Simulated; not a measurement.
# GdBr3 (BiF3 type): equation of state and elastic constants

The task here is to estimate one member of a computed series from the others.

Method: DFT PBE+U (U_eff = 6 eV on Gd 4f), scalar-relativistic, plane waves, PAW.

2 further runs of the same task are left out: 2 that didn't finish.

## Starting point

The structure is cubic, space group Fm-3m (No. 225). The conventional cell has a = 7.435 Å, b = 7.435 Å, c = 7.435 Å, α = 90.00°, β = 90.00°, γ = 90.00°. Gd (site symmetry m-3m) has 8 Br at 3.22 Å as nearest neighbours. Around Br (site symmetry m-3m) lie 8 Br at 3.22 Å. Br (site symmetry -43m) has 4 Gd at 3.22 Å and 4 Br at 3.22 Å as nearest neighbours.

Structure file:

```xyz
4
Lattice="0.0000 3.7175 3.7175 3.7175 0.0000 3.7175 3.7175 3.7175 0.0000" Properties=species:S:1:pos:R:3 pbc="T T T"
Gd    0.0000    0.0000    0.0000
Br    3.7175    3.7175    3.7175
Br    1.8587    1.8587    1.8587
Br    5.5762    5.5762    5.5762
```

An earlier run at PBE+U (U_eff = 6 eV on Gd 4f) left this cell at 25.687 Å³/atom and 0.00 GPa (6×6×6 mesh).

Volume factors to run: 0.980, 1.020, 0.960, 1.040, 1.070, 1.100, 0.945.

The first run:

input.yaml reads:

```yaml
crystal:
  lattice:
    - [0.0, 3.6925394186, 3.6925394186]
    - [3.6925394186, 0.0, 3.6925394186]
    - [3.6925394186, 3.6925394186, 0.0]
  atoms:
    - { symbol: Gd, position: [0.0, 0.0, 0.0], spin: 7.76 }
    - { symbol: Br, position: [0.5, 0.5, 0.5] }
    - { symbol: Br, position: [0.25, 0.25, 0.25] }
    - { symbol: Br, position: [0.75, 0.75, 0.75] }
basis:
  ecutwfc: 420
  ecutrho_ratio: 4
kpoints:
  mp_grid: { grid: [6, 6, 6] }
hamiltonian:
  xc: pbe
  hubbard:
    sites:
      - { species: Gd, l: f, u_eff: 6.0, starting_ns: start.occupation_matrices }
    ns_hold: { iters: 6 }
scf:
  occupations: { method: gaussian, width: 0.05 }
  lower_state_search: "off"
output:
  forces: true
  stress: true
  eigenvalues: true
  populations: true
  hubbard: { sites: [{ species: Gd, l: f }] }
magnetization:
  spin_polarized: true
```

start.occupation_matrices holds the open shells' occupation matrices from the neighbouring geometry.

Command:

```
$ dft run input.yaml --threads 2 --pin off --max-ram 2662MiB --backend cpu --events-out ev --progress --plain --runs-dir out
```

Steps of the session up to this table: Volume × 0.980; At 1.020 of the relaxed volume; Scaling the volume by 0.960; Scaling the volume by 1.040; At 1.070 of the relaxed volume; Scaling the volume by 1.100; Scaling the volume by 0.945.

One table of the session follows, with a row left open; its other results are not shown here.

It belongs to the step «The fit». 

| volume (Å³/atom) | energy (meV/atom) | pressure (GPa) | gap (eV) |
| --- | --- | --- | --- |
| 24.275 | 13.87 | 3.31 | 1.32 |
| 24.660 | 7.13 | 2.31 | 1.33 |
| 25.174 | 1.72 | 1.09 | 1.35 |
| 25.687 | 0.00 | 0.00 | 1.36 |
| 26.201 | 1.60 | -0.98 | 1.37 |
| 26.715 | ? | ? | ? |
| 27.485 | 17.88 | -2.99 | 1.37 |
| 28.256 | 34.67 | -3.96 | 1.36 |

Estimate the missing values for volume (Å³/atom) = 26.715.

Worked estimate for «energy (meV/atom)». A straight line through the neighbours (26.201, 1.60) and (27.485, 17.88) gives 1.60 + (17.88 − 1.60) × (26.715 − 26.201) / (27.485 − 26.201) = 8.12; a parabola fitted to 4 rows on both sides gives 6.31.

As computed: energy (meV/atom): 6.15; pressure (GPa): -1.85; gap (eV): 1.37. In «energy (meV/atom)» the line misses by +1.97 and the parabola by +0.16.

Caveats from the session: Warnings in the runs' records: stability check not made.

Cost: 9 of the runs behind this (inputs of 4 atoms) took 6.9 to 72 s of wall time each (median 8 s), on 2 threads of Arm Neoverse V2. For example: PBE+U single point (7 runs), 6.9 to 9 s each; PBE+U elastic-constant run, 72 s. Each time covers all that its run computed. The hosts were shared with other jobs. The program was a development build.
